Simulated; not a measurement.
The system is AlRu.

```
Al Ru
1.0
     2.85071    0.00000    0.00000
     0.00000    2.85071    0.00000
     0.00000    0.00000    3.86603
Al Ru
1 1
Direct
  0.50000 0.50000 0.50000
  0.00000 0.00000 0.00000
```

The cell was built by a generator and needn't be a form met in nature.

- Program: an electronic-structure code
- Task: relaxation of cell and atoms
- Functional: HSE06
- Potentials or basis: built-in PAW
- Cutoff: 420 eV (not typed: the program's choice for these potentials)
- k mesh: 5 × 5 × 4
- Occupations: fermi-dirac, width 0.05 eV
- Spin: no spin polarisation

At the start: volume 15.71 Å³/atom.

Task: Where does the relaxation end?

Result: It ends after 9 steps and the volume is 13.11 Å³/atom (-16.5 %); space group Pm-3m (No. 221, to 0.05 Å).

The path:
| step | energy change (eV) | largest force (eV/Å) | volume (Å³) |
| --- | --- | --- | --- |
| 1 | 0.0000 | 0.0000 | 31.42 |
| 2 | -0.3645 | 0.0000 | 28.35 |
| 3 | -0.5886 | 0.0000 | 27.01 |
| 4 | -0.9346 | 0.0000 | 26.38 |
| 5 | -1.1706 | 0.0000 | 26.00 |
| 6 | -1.2345 | 0.0000 | 26.03 |
| 7 | -1.2355 | 0.0000 | 26.23 |
| 8 | -1.2355 | 0.0000 | 26.23 |
| 9 | -1.2347 | 0.0000 | 26.23 |

Final structure:
```
Al Ru
1.0
     2.96941    0.00000    0.00000
     0.00000    2.96941    0.00000
     0.00000    0.00000    2.97468
Al Ru
1 1
Direct
  0.50000 0.50000 0.50000
  0.00000 0.00000 0.00000
```

Caveat: the k mesh is coarse (spacing up to 0.44 Å⁻¹), so the values aren't converged, least of all with exact exchange; the volume moved by over 15 %; the plane-wave basis is chosen anew once the cell has moved, so the energies of steps on either side of that aren't comparable; the PAW data sets come from PBE, with cores solved anew for the run's functional, which leaves a small shift of forces and pressure.

The HSE06 cell relaxation behind this (2 atoms in its input) took 55 s of wall time on one NVIDIA H100 GPU, with 2 threads of AMD EPYC 7R13 (Zen 3). The host was shared, so the time is rough. The program was a development build.
